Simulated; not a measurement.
## Equation of state of antimony, simple cubic

Theory: DFT, PBEsol, plane waves (420 eV) with PAW, scalar-relativistic. (PAW data from PBE, frozen cores regenerated.)

The cell is scaled uniformly from the relaxed one, with fractional coordinates and shape fixed. Energies are extrapolated to zero smearing, pressures are those at the given smearing. Magnetic state: spin not included.

```csv
V (Å³/atom),E − E₀ (meV/atom),P (GPa)
25.198,102.7,10.85
26.344,42.4,6.42
27.489,10.2,2.94
28.634,0.1,0.19
29.780,7.4,-2.01
30.925,28.7,-3.79
32.070,61.3,-5.22
```

Task: Fit a third-order Birch-Murnaghan equation.

Result: V₀ = 28.68 Å³/atom, B₀ = 61 GPa, B₀′ = 4.7.

Timing: 7 timed runs behind this (PBEsol equation of state) took 0.77 to 1.4 s of wall time each (median 0.98 s), on 2 threads of Arm Neoverse V1. The hosts were shared, and the program was a development build.
